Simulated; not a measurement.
**Kick test of a cell of CdHg3Te4**

It was reached by relaxing an invented guess, and it needn't be the stable form of this composition.

Computed with DFT PBE, scalar-relativistic, plane waves, PAW. Cutoff 420 eV; k points 12×12×4 on the computed 8-atom cell (Γ-centred); Gaussian smearing, width 0.10 eV; no spin polarisation.

The cell below (8 atoms, space group P3m1 (No. 156)) is relaxed within its symmetry.

```yaml
crystal:
  lattice:
    - [4.69268, 0.00000, 0.00000]
    - [-2.34634, 4.06398, 0.00000]
    - [0.00000, 0.00000, 15.39595]
  atoms:
    - { symbol: Cd, position: [0.33333, 0.66667, 0.49980] }
    - { symbol: Hg, position: [0.33333, 0.66667, 0.99992] }
    - { symbol: Hg, position: [0.66667, 0.33333, 0.25061] }
    - { symbol: Hg, position: [0.66667, 0.33333, 0.74969] }
    - { symbol: Te, position: [0.33333, 0.66667, 0.18760] }
    - { symbol: Te, position: [0.33333, 0.66667, 0.68686] }
    - { symbol: Te, position: [0.66667, 0.33333, 0.43837] }
    - { symbol: Te, position: [0.66667, 0.33333, 0.93716] }
```

For the test it was strained at random (σ = 1.5 % a component), the atoms were moved at random (σ = 0.10 Å), and all was relaxed again on a coarse 6×6×2 mesh (in the run’s order of axes) with 0.20 eV smearing, with no symmetry imposed.

These runs have no spin–orbit coupling, which can matter for Hg and Te.

Question: Does it come back?

Answer: It returns, within 1 meV/atom of the unmoved cell on that mesh and with the same symmetry when read at 0.1 Å (P1 at 0.01 Å, so small strains and shifts remain). No instability shows in this cell; modes of other wave vectors, which need another repeat, aren't tested.

Wall times with 8 atoms in the input, where recorded: PBE single point, 2.9 s; PBE cell relaxation (2 runs), 42 to 55 s each. They ran on 4 threads of AMD EPYC 9R45 (Zen 5). Launch command: `dft run input.yaml --threads 4 --pin off --max-ram 8192MiB --backend cpu --events-out ev --progress --plain --runs-dir out`. Each time covers all that its run computed. The hosts were shared, so the times are rough. The program was a development build.
